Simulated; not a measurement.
# CaCrO3: the cost of one run

Method: reference: DFT PBE, plane waves, PAW, scalar-relativistic, collinear spin.

**1. The structure to begin with**

The structure is cubic, space group Pm-3m (No. 221). Conventional cell: a = 3.862 Å, b = 3.862 Å, c = 3.862 Å, α = 90.00°, β = 90.00°, γ = 90.00°. Cr (site symmetry m-3m) has 6 O at 1.93 Å as nearest neighbours. O (site symmetry 4/mmm) is surrounded by 2 Cr at 1.93 Å and 4 Ca at 2.73 Å. Ca (site symmetry m-3m) is surrounded by 12 O at 2.73 Å.

Structure file:

```cif
data_structure
_symmetry_space_group_name_H-M 'Pm-3m'
_symmetry_Int_Tables_number 221
_cell_length_a 3.8616
_cell_length_b 3.8616
_cell_length_c 3.8616
_cell_angle_alpha 90.000
_cell_angle_beta 90.000
_cell_angle_gamma 90.000
_cell_volume 57.59
loop_
_atom_site_label
_atom_site_type_symbol
_atom_site_symmetry_multiplicity
_atom_site_Wyckoff_symbol
_atom_site_fract_x
_atom_site_fract_y
_atom_site_fract_z
_atom_site_occupancy
Cr1 Cr 1 a 0.00000 0.00000 0.00000 1
O1 O 3 d 0.50000 0.00000 0.00000 1
Ca1 Ca 1 b 0.50000 0.50000 0.50000 1
```

**2. Baseline**

input.yaml reads:

```yaml
crystal:
  lattice:
    - [3.86163312, 0.0, 0.0]
    - [0.0, 3.86163312, 0.0]
    - [0.0, 0.0, 3.86163312]
  atoms:
    - { symbol: Cr, position: [0.0, 0.0, 0.0], spin: 1.6 }
    - { symbol: O, position: [0.5, 0.0, 0.0] }
    - { symbol: O, position: [0.0, 0.5, 0.0] }
    - { symbol: O, position: [0.0, 0.0, 0.5] }
    - { symbol: Ca, position: [0.5, 0.5, 0.5] }
kpoints:
  mp_grid: { grid: [5, 5, 5], shift: [0, 0, 0] }
magnetization:
  spin_polarized: true
scf:
  occupations: { method: fermi_dirac }
hamiltonian:
  pseudopotentials: { kind: paw }
  xc: pbe
basis:
  ecutwfc: 420
output:
  forces: true
  stress: true
  eigenvalues: true
```

Command:

```sh
dft run input.yaml --threads 1 --pin off --max-ram 2560MiB --backend cpu --events-out ev --progress --plain --runs-dir out
```

Q: Estimate wall time and peak memory on 1 thread of Arm Neoverse V2, shared host.

About 2.6 s, with a peak of 0.31 GiB.
